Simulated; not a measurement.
The cell is Al3GaSb4, ordered on the zincblende lattice (P-4m2) with 8 atoms a cell; cell and atoms were relaxed with r2SCAN. The symmetry is P-4m2 (No. 115, tetragonal); a = 4.365 Å, c = 12.310 Å in the conventional setting, 29.32 Å³ an atom. Al has 4 Sb at 2.67 Å; Sb has 4 Al at 2.67 Å; Sb has 2 Ga at 2.66 Å and 2 Al at 2.67 Å; Ga has 4 Sb at 2.66 Å.

```yaml
crystal:
  lattice:
    - [4.36504, 0.00000, 0.00000]
    - [0.00000, 4.36504, 0.00000]
    - [0.00000, 0.00000, 12.30986]
  atoms:
    - { symbol: Al, position: [0.00000, 0.00000, 0.74906] }
    - { symbol: Sb, position: [0.00000, 0.50000, 0.87454] }
    - { symbol: Al, position: [0.50000, 0.50000, 0.00000] }
    - { symbol: Sb, position: [0.50000, 0.00000, 0.12546] }
    - { symbol: Al, position: [0.00000, 0.00000, 0.25094] }
    - { symbol: Sb, position: [0.00000, 0.50000, 0.37599] }
    - { symbol: Ga, position: [0.50000, 0.50000, 0.50000] }
    - { symbol: Sb, position: [0.50000, 0.00000, 0.62401] }
```

4 runs of a PAW code on this cell differ in the functional (and in the settings that go with it). Levels are in eV from each run's valence top; v1 is the last filled band, c1 the first empty one.

Run A, mean stress 0.0 GPa (compression positive):
```tsv
point	v2	v1	c1	c2
Γ	-0.01	0.00	1.23	1.50
X	-0.99	-0.97	1.15	1.66
M	-2.35	-2.34	1.39	1.51
Z	-0.53	-0.53	1.28	1.54
```

Run B, mean stress -0.2 GPa (compression positive):
```tsv
point	v2	v1	c1	c2
Γ	-0.05	0.00	2.15	2.39
X	-1.08	-1.04	2.05	2.51
M	-2.53	-2.51	2.29	2.38
Z	-0.59	-0.59	2.20	2.43
```

Run C, mean stress -0.1 GPa (compression positive):
```tsv
point	v2	v1	c1	c2
Γ	-0.03	0.00	1.54	1.77
X	-1.04	-1.01	1.45	1.90
M	-2.46	-2.45	1.68	1.77
Z	-0.56	-0.56	1.58	1.81
```

Run D, mean stress +1.4 GPa (compression positive):
```tsv
point	v2	v1	c1	c2
Γ	-0.01	0.00	0.87	1.24
X	-0.94	-0.92	0.83	1.28
M	-2.24	-2.24	1.15	1.26
Z	-0.51	-0.51	1.05	1.28
```

Problem. Match the runs to PBE, r2SCAN, HSE06, PBE0.

Solution. A is r2SCAN, B is PBE0, C is HSE06, D is PBE. In order of the gap: PBE 0.83, r2SCAN 1.15, HSE06 1.45, PBE0 2.05 eV.

No spin polarisation. The prototype was imposed, so other structures may be more stable.

Spin-orbit coupling is left out, which matters wherever the heavy atoms make up the band edges.

The stress of a hybrid is loosely converged in these runs.

The meshes of the hybrids are coarse, so their gaps aren't converged to the digits shown.

Wall-clock times with 8 atoms in the input: r2SCAN single point, 11 s; PBE band structure, 14 s; PBE relaxation, 16 s; r2SCAN relaxation, 40 s; HSE06 single point, 1.8 min; PBE0 single point, 1.9 min. They ran on 4 threads of Arm Neoverse V2. Launch command: `dft run input.yaml --threads 4 --pin off --max-ram 6451MiB --backend cpu --events-out ev --progress --plain --runs-dir out`. The times give a sense of scale, and aren't a controlled comparison. The hosts were shared, so the times are rough. The program was a development build.
